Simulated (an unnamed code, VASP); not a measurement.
# ZrSi3: VASP beside the unnamed code

Contents of INCAR:

```
PREC = Accurate ; ENCUT = 520
EDIFF = 1E-7 ; ISMEAR = 0
SIGMA = 0.05 ; LREAL = False
LASPH = True ; NELM = 100
ALGO = Normal ; ISIF = 2
LWAVE = False ; LCHARG = True
GGA = PS ; LELF = True
LVHAR = True ; NBANDS = 20
```

KPOINTS

```
regular mesh
0
Gamma
  8 8 8
```

The input POSCAR:

```
ZrSi3
1.0
    3.9507739786      0.0000000000      0.0000000000
    0.0000000000      3.9507739786      0.0000000000
    0.0000000000      0.0000000000      3.9507739786
Zr Si
1 3
Direct
    0.0000000000      0.0000000000      0.0000000000
    0.0000000000      0.5000000000      0.5000000000
    0.5000000000      0.5000000000      0.0000000000
    0.5000000000      0.0000000000      0.5126557480
```

Input for the unnamed code:

```yaml
crystal:
  lattice:
    - [3.9507739786, 0.0, 0.0]
    - [0.0, 3.9507739786, 0.0]
    - [0.0, 0.0, 3.9507739786]
  atoms:
    - { symbol: Zr, position: [0.0, 0.0, 0.0] }
    - { symbol: Si, position: [0.0, 0.5, 0.5] }
    - { symbol: Si, position: [0.5, 0.5, 0.0] }
    - { symbol: Si, position: [0.5, 0.0, 0.512655748] }
basis:
  ecutwfc: 420
  ecutrho_ratio: 4
kpoints:
  mp_grid: { grid: [8, 8, 8] }
hamiltonian:
  xc: pbesol
scf:
  occupations: { method: gaussian, width: 0.05 }
output:
  forces: true
  stress: true
  eigenvalues: true
  write_density: true
  write_potential: true
  elf: true
  volumetric_format: npy
```

Alike in both runs: task single point; functional PBEsol; k mesh 8 × 8 × 8; occupations gaussian, width 0.05 eV; no spin polarisation.

```csv
,VASP,unnamed code
version,VASP 6.6.1,unnamed code
potentials or method,"VASP PAW PBE potentials, release 64 (Zr_sv, Si)","scalar-relativistic, plane waves, PAW"
plane-wave cutoff (eV),520,420
valence electrons in the cell,24,24
```

VASP gave:

* gap on the k mesh at the Fermi level (eV): none
* pressure (GPa): 0.2
* largest component of the traceless stress (GPa): 0.06
* rms of the force components (eV/Å): 0.119

Problem. Estimate the unnamed code's values.

Solution. gap on the k mesh at the Fermi level (eV): none; pressure (GPa): 0.1; largest component of the traceless stress (GPa): 0.06; rms of the force components (eV/Å): 0.118.

Atom by atom the forces differ by 0.001 eV/Å (rms over components). A gap of «none» marks a metal or a gap that the smearing closes.

Caveats: the PAW data sets were made with another functional, which shifts forces and pressure a little (VASP).

Time and hardware:

|  | VASP | unnamed code |
| --- | --- | --- |
| wall time | not given | 8.3 s |
| run on | 1 core | 4 threads |
| processor | Intel Xeon Platinum 8488C (Sapphire Rapids) | not recorded |
| launch command | `mpirun -np 1 vasp_std > vasp.out` | `dft run input.yaml --threads 4 --pin off --max-ram 4096MiB --backend cpu --events-out ev --progress --plain --runs-dir out` |

Each time is that of a single run on a host shared with other jobs, which can slow it. A time includes anything else that the run computed. The unnamed code was a development build.
